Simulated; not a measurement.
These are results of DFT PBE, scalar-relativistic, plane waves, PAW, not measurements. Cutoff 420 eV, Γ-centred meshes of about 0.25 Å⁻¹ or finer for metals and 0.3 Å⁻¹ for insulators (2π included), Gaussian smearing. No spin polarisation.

All energies are static (0 K, no zero-point motion).

Compare these two cells of La₃YO₂, each relaxed at this level.

A.

```
La Y O
1.0
     3.49976    0.00000    0.00000
     0.00000    3.49976    0.00000
     0.00000    0.00000   10.94036
La Y O
3 1 2
Cartesian
  1.7499 1.7499 2.7207
  1.7499 1.7499 8.2197
  0.0000 0.0000 5.4702
  0.0000 0.0000 0.0000
  1.7499 1.7499 0.0000
  1.7499 1.7499 5.4702
```

B.

```
La Y O
1.0
     5.93628    0.00000    0.00000
     0.00000    3.69032    0.00000
    -0.28718    0.00000    6.26225
La Y O
3 1 2
Direct
  0.23197 0.50000 0.19315
  0.26573 0.00000 0.69476
  0.73945 0.00000 0.30685
  0.76602 0.50000 0.80764
  0.51236 0.50000 0.51216
  0.98446 0.00000 0.98544
```

Task: Which is lower in energy, and by how much?

Result: A is lower, by 45 meV/atom. A has space group P4/mmm (No. 123), 22.3 Å³/atom and no gap on its mesh; B has space group Pm (No. 6), 22.9 Å³/atom and no gap. Counting O atoms around La and Y (those within 1.25 times the shortest such distance or 1.15 times the sum of covalent radii, 1.27 where that leaves under three; a slash parts the counts of unlike sites), A has La 2/4, Y 4 and B has La 3, Y 3. Both come from trial cells of a structure search.

With atoms moved at random, A came back. B had no clear such test and can be a saddle point.

Timing: of two of the runs behind this (PBE cell relaxation; inputs of 6 atoms), the shorter took 46 s of wall time and the longer 2.5 min, on one thread of AMD EPYC 9R45 (Zen 5). Launch command: `dft run input.yaml --threads 1 --pin off --max-ram 2560MiB --backend cpu --events-out ev --progress --plain --runs-dir out`. The hosts were shared, so the times are rough. The program was a development build.
